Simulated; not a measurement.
Level of theory: DFT PBE, scalar-relativistic, plane waves, PAW. All cells share a 420 eV cutoff and Γ-centred k meshes spaced at most about 0.3 Å⁻¹ (about 0.25 or finer for metals, 2π included). No spin polarisation.

These are static total energies at zero pressure.

Two forms of Al3Ru2N were relaxed alike.

A.

```cif
data_structure
_symmetry_space_group_name_H-M 'P6/mmm'
_symmetry_Int_Tables_number 191
_cell_length_a 5.1800
_cell_length_b 5.1800
_cell_length_c 4.0093
_cell_angle_alpha 90.000
_cell_angle_beta 90.000
_cell_angle_gamma 120.000
_cell_volume 93.17
loop_
_atom_site_label
_atom_site_type_symbol
_atom_site_symmetry_multiplicity
_atom_site_Wyckoff_symbol
_atom_site_fract_x
_atom_site_fract_y
_atom_site_fract_z
_atom_site_occupancy
Al1 Al 3 g 0.50000 0.00000 0.50000 1
Ru1 Ru 2 c 0.33333 0.66667 0.00000 1
N1 N 1 a 0.00000 0.00000 0.00000 1
```

B.

```cif
data_structure
_symmetry_space_group_name_H-M 'P6/mmm'
_symmetry_Int_Tables_number 191
_cell_length_a 4.9756
_cell_length_b 4.9756
_cell_length_c 4.2086
_cell_angle_alpha 90.000
_cell_angle_beta 90.000
_cell_angle_gamma 120.000
_cell_volume 90.23
loop_
_atom_site_label
_atom_site_type_symbol
_atom_site_symmetry_multiplicity
_atom_site_Wyckoff_symbol
_atom_site_fract_x
_atom_site_fract_y
_atom_site_fract_z
_atom_site_occupancy
Al1 Al 3 f 0.50000 0.00000 0.00000 1
Ru1 Ru 2 d 0.66667 0.33333 0.50000 1
N1 N 1 a 0.00000 0.00000 0.00000 1
```

Question: Which is lower in energy, and by how much?

Answer: B is lower, by 210 meV/atom. A has space group P6/mmm (No. 191), 15.5 Å³/atom and no gap on its mesh; B has space group P6/mmm (No. 191), 15.0 Å³/atom and no gap. Counting Al or Ru atoms around N (for each partner element, those within 1.25 times its shortest distance or 1.15 times the sum of covalent radii, where it is the nearest in units of that sum or under 1.3; the shortest distance is added where it exceeds 1.18 times the sum of covalent radii), A has N 6 from 3.0 Å and B has N 6 from 2.5 Å. The denser one is the lower, and pressure would at first widen the difference. Even the lower one lies +0.54 eV/atom against the reference forms of the elements (uncorrected), so neither is stable at this level. In A, Al is surrounded by 4 Ru at 2.50 Å, 4 Al at 2.59 Å and 4 N at 3.28 Å; Ru is surrounded by 6 Al at 2.50 Å, 3 N at 2.99 Å and 3 Ru at 2.99 Å; N has 6 Ru at 2.99 Å and 12 Al at 3.28 Å. In B, around Al lie 4 Al at 2.49 Å, 2 N at 2.49 Å and 4 Ru at 2.55 Å; Ru is surrounded by 6 Al at 2.55 Å and 3 Ru at 2.87 Å; around N lie 6 Al at 2.49 Å. Both come from invented guesses. The lowest form computed isn't among them: it has space group R-3m (No. 166), 12.9 Å³/atom and lies 0.49 eV/atom below the best shown.

Cells relaxed within their symmetry can be saddle points. Some candidate types were left out of the draw beforehand, so a known form may be missing.
